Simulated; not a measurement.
These are results of an electronic-structure code, DFT PBE, scalar-relativistic, plane waves, PAW, and for the lanthanide a 4f-in-core norm-conserving potential, not measurements. All cells share a 690 eV cutoff and Γ-centred k meshes spaced at most about 0.3 Å⁻¹ (about 0.25 or finer for metals, 2π included). No spin polarisation.

These are static total energies at zero pressure.

Question: Order these relaxed structures of Ba3HoAg by energy, lowest first, with the energy over the lowest of them.
A.

Space group P6/mmm (No. 191). a = 7.918 Å, b = 7.918 Å, c = 5.362 Å, α = 90.00°, β = 90.00°, γ = 120.00°
```json
{"atom": "Ba", "site": "3f", "symmetry": "mmm", "x": "0.5000", "y": "0.5000", "z": "0.0000"}
{"atom": "Ho", "site": "1a", "symmetry": "6/mmm", "x": "0.0000", "y": "0.0000", "z": "0.0000"}
{"atom": "Ag", "site": "1b", "symmetry": "6/mmm", "x": "0.0000", "y": "0.0000", "z": "0.5000"}
```

B.

Space group Pm-3m (No. 221). a = 6.379 Å, b = 6.379 Å, c = 6.379 Å, α = 90.00°, β = 90.00°, γ = 90.00°
```json
{"atom": "Ba", "site": "3c", "symmetry": "4/mm.m", "x": "0.5000", "y": "0.5000", "z": "0.0000"}
{"atom": "Ho", "site": "1a", "symmetry": "m-3m", "x": "0.0000", "y": "0.0000", "z": "0.0000"}
{"atom": "Ag", "site": "1b", "symmetry": "m-3m", "x": "0.5000", "y": "0.5000", "z": "0.5000"}
```

Answer: B (0 meV/atom), A (327 meV/atom). Forms: B antiperovskite type, Pm-3m; A P6/mmm. Counting all near atoms (those within 1.25 times the shortest distance at each site; a plus sign parts nearer from farther groups): B has Ba 2, Ho 12+8, Ag 6; A has Ba 6+4, Ho 2, Ag 2. Both come from invented guesses. Even the lowest of the cells shown lies +0.24 eV/atom against the elements.

Cells relaxed within their symmetry can be saddle points. Some types were kept out of the candidates beforehand, so the set may lack a known form.

The lanthanide is trivalent by construction, without f bands, f moments or other valences. The reference runs of the other elements, and any phases without the lanthanide, used 420 eV, which shifts energies against them by under 10 meV/atom. The lanthanide's reference is the lowest of its hcp, dhcp and fcc cells.
